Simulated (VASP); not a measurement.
# NbN in VASP: relaxation of the atoms with LDA

Aim: the relaxation of the atoms of NbN with LDA.

Everything below comes from runs of VASP 6.6.1. Logs are shortened: lines on timing, memory, paths and dates and some standing lists are left out, and cuts for length are marked.

## Step 1: The slab as given

The cell holds a slab with vacuum, 12 atoms: a = 3.080 Å, b = 3.080 Å, c = 24.889 Å, α = 90.00°, β = 90.00°, γ = 90.00°.

The cell was built by a generator and needn't be a form met in nature.

## Step 2: Relaxation of the atoms, LDA

Input file INCAR:

```
  ALGO = Normal
  DIPOL = 0.5 0.5 0.500
  EDIFF = 1E-7
  EDIFFG = -0.01
  ENCUT = 520
  GGA = CA
  IBRION = 2
  IDIPOL = 3
  ISIF = 2
  ISMEAR = 1
  KPAR = 4
  LASPH = T
  LCHARG = F
  LDIPOL = T
  LREAL = F
  LWAVE = F
  NELM = 120
  NSW = 90
  PREC = Accurate
  SIGMA = 0.1
```

Input file KPOINTS:

```
k-points
0
Gamma
  13 13 1
```

Input file POSCAR:

```
NbN
1.0
    3.0797753300      0.0000000000      0.0000000000
    0.0000000000      3.0797753300      0.0000000000
    0.0000000000      0.0000000000     24.8886500000
Nb N
6 6
Direct
    0.0000000000      0.0000000000      0.2812527000
    0.5000000000      0.5000000000      0.3687516200
    1.0000000000      1.0000000000      0.4562505400
    0.5000000000      0.5000000000      0.5437494600
    1.0000000000      1.0000000000      0.6312483800
    0.5000000000      0.5000000000      0.7187473000
    0.5000000000      0.5000000000      0.2812527000
    0.0000000000      1.0000000000      0.3687516200
    0.5000000000      0.5000000000      0.4562505400
    0.0000000000      1.0000000000      0.5437494600
    0.5000000000      0.5000000000      0.6312483800
    0.0000000000      0.0000000000      0.7187473000
```

Potentials or basis: VASP PAW LDA potentials, release 64 (Nb_sv, N).

Started as:

```console
> cat potpaw_LDA.64/Nb_sv/POTCAR potpaw_LDA.64/N/POTCAR > POTCAR
> mpirun -np 4 vasp_std > vasp.out
```

OUTCAR:

```text
EDIFF = 1E-7
   EDIFFG = -0.01
   ENCUT = 520
   GGA = CA
   IBRION = 2
   ISIF = 2
   ISMEAR = 1
   LASPH = T
   LREAL = F
   NELM = 120
   NSW = 90
   PREC = Accurate

 ion  position               nearest neighbor table
   1  0.000  0.000  0.281-   8 2.18   7 2.18   7 2.18   7 2.18   7 2.18
   2  0.500  0.500  0.369-   7 2.18   9 2.18   8 2.18   8 2.18   8 2.18   8 2.18
   3  0.000  0.000  0.456-   8 2.18  10 2.18   9 2.18   9 2.18   9 2.18   9 2.18
   4  0.500  0.500  0.544-   9 2.18  11 2.18  10 2.18  10 2.18  10 2.18  10 2.18
   5  0.000  0.000  0.631-  12 2.18  10 2.18  11 2.18  11 2.18  11 2.18  11 2.18
   6  0.500  0.500  0.719-  11 2.18  12 2.18  12 2.18  12 2.18  12 2.18
   7  0.500  0.500  0.281-   2 2.18   1 2.18   1 2.18   1 2.18   1 2.18
   8  0.000  0.000  0.369-   1 2.18   3 2.18   2 2.18   2 2.18   2 2.18   2 2.18
   9  0.500  0.500  0.456-   2 2.18   4 2.18   3 2.18   3 2.18   3 2.18   3 2.18
  10  0.000  0.000  0.544-   3 2.18   5 2.18   4 2.18   4 2.18   4 2.18   4 2.18
  11  0.500  0.500  0.631-   6 2.18   4 2.18   5 2.18   5 2.18   5 2.18   5 2.18
  12  0.000  0.000  0.719-   5 2.18   6 2.18   6 2.18   6 2.18   6 2.18

  LATTYP: Found a simple tetragonal cell.
 ALAT       =     3.0797753300
 C/A-ratio  =     8.0813200098

  Lattice vectors:

 A1 = (   3.0797753300,   0.0000000000,   0.0000000000)
 A2 = (   0.0000000000,   3.0797753300,   0.0000000000)
 A3 = (   0.0000000000,   0.0000000000,  24.8886500000)

Analysis of symmetry for initial positions (statically):
=====================================================================
 Subroutine PRICEL returns:
 Original cell was already a primitive cell.

 Routine SETGRP: Setting up the symmetry group for a
 simple tetragonal supercell.

 Subroutine GETGRP returns: Found 16 space group operations
 (whereof  8 operations were pure point group operations)
 out of a pool of 16 trial point group operations.

The static configuration has the point symmetry C_4v.
 The point group associated with its full space group is D_4h.

Analysis of symmetry for dynamics (positions and initial velocities):
=====================================================================
 Subroutine PRICEL returns:
 Original cell was already a primitive cell.

 Routine SETGRP: Setting up the symmetry group for a
 simple tetragonal supercell.

 Subroutine GETGRP returns: Found 16 space group operations
 (whereof  8 operations were pure point group operations)
 out of a pool of 16 trial point group operations.

The dynamic configuration has the point symmetry C_4v.
 The point group associated with its full space group is D_4h.

 Subroutine INISYM returns: Found 16 space group operations
 (whereof  8 operations are pure point group operations),
 and found     1 'primitive' translations

----------------------------------------------------------------------------------------

                                     Primitive cell

  volume of cell :     236.0692

  direct lattice vectors                    reciprocal lattice vectors
     3.079775330  0.000000000  0.000000000     0.324699010  0.000000000  0.000000000
     0.000000000  3.079775330  0.000000000     0.000000000  0.324699010  0.000000000
     0.000000000  0.000000000 24.888650000     0.000000000  0.000000000  0.040178957

  length of vectors
     3.079775330  3.079775330 24.888650000     0.324699010  0.324699010  0.040178957

  position of ions in fractional coordinates (direct lattice)
     0.000000000  0.000000000  0.281252700
     0.500000000  0.500000000  0.368751620
     0.000000000  0.000000000  0.456250540
     0.500000000  0.500000000  0.543749460
     0.000000000  0.000000000  0.631248380
     0.500000000  0.500000000  0.718747300
     0.500000000  0.500000000  0.281252700
     0.000000000  0.000000000  0.368751620
     0.500000000  0.500000000  0.456250540
     0.000000000  0.000000000  0.543749460
     0.500000000  0.500000000  0.631248380
     0.000000000  0.000000000  0.718747300

  ion indices of the primitive-cell ions
   primitive index   ion index
[... 80 lines left out ...]
   LSORBIT =      F    spin-orbit coupling
   LASPH  =      T    aspherical Exc in radial PAW
   ENCUT  =  520.0 eV  38.22 Ry    6.18 a.u.   5.73  5.73 46.28*2*pi/ulx,y,z
   NELM   =    120;   NELMIN=  2; NELMDL= -5     # of ELM steps
   EDIFF  = 0.1E-06   stopping-criterion for ELM
   LREAL  =      F    real-space projection
   EDIFFG = -.1E-01   stopping-criterion for IOM
   NSW    =     90    number of steps for IOM
   IBRION =      2    ionic relax: 0-MD 1-quasi-New 2-CG
   NFREE  =      1    steps in history (QN), initial steepest desc. (CG)
   ISIF   =      2    stress and relaxation
   ISYM   =      2    0-nonsym 1-usesym 2-fastsym
   POTIM  = 0.5000    time-step for ionic-motion
   TEBEG  =    0.0;   TEEND  =   0.0 temperature during run
   PSTRESS=    0.0 pullay stress
   NELECT =     108.0000    total number of electrons
   NUPDOWN=      -1.0000    fix difference up-down
   EMIN   =  10.00;   EMAX   =-10.00  energy-range for DOS
   EFERMI =   0.00;   METHOD = LEGACY
   ISMEAR =     1;   SIGMA  =   0.10  broadening in eV -4-tet -1-fermi 0-gaus
   EFERMI_NEDOS =   21; number of points for ismear=-14 and -15
   IALGO  =     38    algorithm
   IMIX   =      4    mixing-type and parameters
     AMIX     =   0.40;   BMIX     =  1.00
     AMIX_MAG =   1.60;   BMIX_MAG =  1.00
  volume/ion in A,a.u.               =      19.67       132.76
  Fermi-wavevector in a.u.,A,eV,Ry     =   1.261449  2.383792 21.650311  1.591253
  Thomas-Fermi vector in A             =   2.394907
   LORBIT       =      0    0 simple, 1 ext, 2 COOP (PROOUT), +10 PAW based schemes
   GGA     = CA    functional components
   LHFCALC =     F    Hartree Fock is set to
   AEXX    =    0.0000 exact exchange contribution
   IVDW    =     0    specifies the selected vdW correction
   LEPSILON=     F    determine dielectric tensor
   LRPA    =     F    only Hartree local field effects (RPA)
 conjugate gradient relaxation of ions
 non-spin polarized calculation
 Methfessel and Paxton  Order N= 1 SIGMA  =   0.10
  energy-cutoff  :      520.00
  volume of cell :      236.07
 maximum number of plane-waves:      6398
 NGX is ok and might be reduce to    24
   NGX = 11   NGY = 11   NGZ = 93

--------------------------------------- Ionic step        1  -------------------------------------------

 number of electron     107.9999979 magnetization

 Free energy of the ion-electron system (eV)
  ---------------------------------------------------
  ext. energy  EPLUGINS =         0.00000000
  ---------------------------------------------------
  free energy    TOTEN  =      -134.71004992 eV

  energy without entropy =     -134.71143581  energy(sigma->0) =     -134.71051188

------------------------ aborting loop because EDIFF is reached ----------------------------------------

  FORCE on cell =-STRESS in cart. coord.  units (eV):
  Direction    XX          YY          ZZ          XY          YZ          ZX
  --------------------------------------------------------------------------------------
  -------------------------------------------------------------------------------------
  Total       -7.4426795     -7.4426795     -2.9797852      0.0000000      0.0000000      0.0000000
  in kB      -50.5126892    -50.5126892    -20.2234913      0.0000000      0.0000000      0.0000000
  external PRESSURE =     -40.4162899 kB  Pullay stress =       0.0000000 kB
[... 119 lines left out ...]
  FREE ENERGIE OF THE ION-ELECTRON SYSTEM (eV)
  ---------------------------------------------------
  free  energy   TOTEN  =      -135.3224905522 eV

  energy  without entropy=     -135.3274007387  energy(sigma->0) =     -135.32412728

[... ionic steps 4 to 14 ...]

--------------------------------------- Ionic step       15  -------------------------------------------

 number of electron     107.9999978 magnetization

------------------------ aborting loop because EDIFF is reached ----------------------------------------
[... 41 lines left out ...]
--------------------------------------- Ionic step       16  -------------------------------------------

 number of electron     107.9999978 magnetization

 dipolmoment           0.000000      0.000000     -0.000000 electrons x Angstroem

------------------------ aborting loop because EDIFF is reached ----------------------------------------

  FORCE on cell =-STRESS in cart. coord.  units (eV):
  Direction    XX          YY          ZZ          XY          YZ          ZX
  --------------------------------------------------------------------------------------
  -------------------------------------------------------------------------------------
  Total      -10.2828339    -10.2828339     -0.2073013      0.0000000      0.0000000     -0.0000000
  in kB      -69.7885205    -69.7885205     -1.4069324      0.0000000      0.0000000     -0.0000000
  external PRESSURE =     -46.9946578 kB  Pullay stress =       0.0000000 kB
[... 33 lines left out ...]
--------------------------------------- Ionic step       17  -------------------------------------------

 number of electron     107.9999978 magnetization

 dipolmoment           0.000000      0.000000      0.000000 electrons x Angstroem

 Free energy of the ion-electron system (eV)
  ---------------------------------------------------
  ext. energy  EPLUGINS =         0.00000000
  ---------------------------------------------------
  free energy    TOTEN  =      -135.53786253 eV

  energy without entropy =     -135.53100033  energy(sigma->0) =     -135.53557513

 E-fermi :   5.7249     XC(G=0):  -8.0173

 val. band max:        5.7242755826   @ k =   0.4615   0.0769   0.0000
 cond. band min:       5.7566840007   @ k =   0.1538   0.1538   0.0000
 fundamental gap:      0.0324084181
 Fermi energy:         5.7249288826

 k-point     1 :       0.0000    0.0000    0.0000
  band No.  band energies     occupation
      1     -50.2341      2.00000
      2     -50.1181      2.00000
      3     -50.1080      2.00000
      4     -50.0577      2.00000
      5     -49.9263      2.00000
      6     -49.9241      2.00000
[... 1597 lines left out ...]
     63       8.1775      0.00000
     64       8.3326      0.00000

 [... further k-points ...]

------------------------ aborting loop because EDIFF is reached ----------------------------------------

 vacuum level on the upper side and lower side of the slab       (xc-potential included)        -0.109        -0.109

  FORCE on cell =-STRESS in cart. coord.  units (eV):
  Direction    XX          YY          ZZ          XY          YZ          ZX
  --------------------------------------------------------------------------------------
  -------------------------------------------------------------------------------------
  Total      -10.2697320    -10.2697320     -0.0994453      0.0000000      0.0000000     -0.0000000
  in kB      -69.6995990    -69.6995990     -0.6749250      0.0000000      0.0000000     -0.0000000
  external PRESSURE =     -46.6913743 kB  Pullay stress =       0.0000000 kB
[... 27 lines left out ...]
  FREE ENERGIE OF THE ION-ELECTRON SYSTEM (eV)
  ---------------------------------------------------
  free  energy   TOTEN  =      -135.5378625283 eV

  energy  without entropy=     -135.5310003273  energy(sigma->0) =     -135.53557513

 reached required accuracy - stopping structural energy minimisation

 vacuum level on the upper side and lower side of the slab         9.077         9.077
```

Wall time 20 min (4 MPI ranks of Intel Xeon 6975P-C (Granite Rapids), shared host); peak memory 0.46 GiB.

What came out:

| Property | Result |
| --- | --- |
| Free energy | -135.5379 eV |
| Energy gained by relaxing | 69.0 meV/atom |
| Ionic steps | 17 |
| Largest force after relaxing | 0.004 eV/Å |
| Band gap on the k mesh | none (metal or under the smearing width) |

Forces in eV/Å, atoms in the order of the input:
```
Nb   0.000  0.000 -0.001
Nb   0.000  0.000 -0.004
Nb   0.000  0.000  0.000
Nb   0.000  0.000  0.000
Nb   0.000  0.000  0.004
Nb   0.000  0.000  0.001
N    0.000  0.000 -0.002
N    0.000  0.000  0.003
N    0.000  0.000  0.004
N    0.000  0.000 -0.004
N    0.000  0.000 -0.003
N    0.000  0.000  0.002
```

Step by step:
| step | energy change (eV) | largest force (eV/Å) | pressure (GPa) |
| --- | --- | --- | --- |
| 1 | 0.0000 | 2.5618 | -4.04 |
| 2 | -0.6105 | 0.9060 | -2.64 |
| 3 | -0.6124 | 1.0418 | -2.51 |
| 4 | -0.7479 | 0.4825 | -3.12 |
| 5 | -0.7832 | 0.4062 | -3.56 |
| 6 | -0.8102 | 0.2144 | -3.85 |
| 7 | -0.8114 | 0.2558 | -3.91 |
| 8 | -0.8194 | 0.1382 | -3.75 |
| 9 | -0.8194 | 0.1376 | -3.75 |
| 10 | -0.8224 | 0.0825 | -3.92 |
| 11 | -0.8229 | 0.1002 | -4.02 |
| 12 | -0.8255 | 0.0772 | -4.25 |
| 13 | -0.8266 | 0.0693 | -4.52 |
| 14 | -0.8275 | 0.0585 | -4.68 |
| 15 | -0.8278 | 0.0248 | -4.64 |
| 16 | -0.8278 | 0.0251 | -4.70 |
| 17 | -0.8278 | 0.0041 | -4.67 |

Final structure:
```
Nb N
1.0
     3.07978    0.00000    0.00000
     0.00000    3.07978    0.00000
     0.00000    0.00000   24.88865
Nb N
6 6
Direct
  0.00000 0.00000 0.28571
  0.50000 0.50000 0.36434
  0.00000 0.00000 0.46011
  0.50000 0.50000 0.53989
  0.00000 0.00000 0.63566
  0.50000 0.50000 0.71429
  0.50000 0.50000 0.27323
  0.00000 0.00000 0.36967
  0.50000 0.50000 0.45225
  0.00000 0.00000 0.54775
  0.50000 0.50000 0.63033
  0.00000 0.00000 0.72677
```
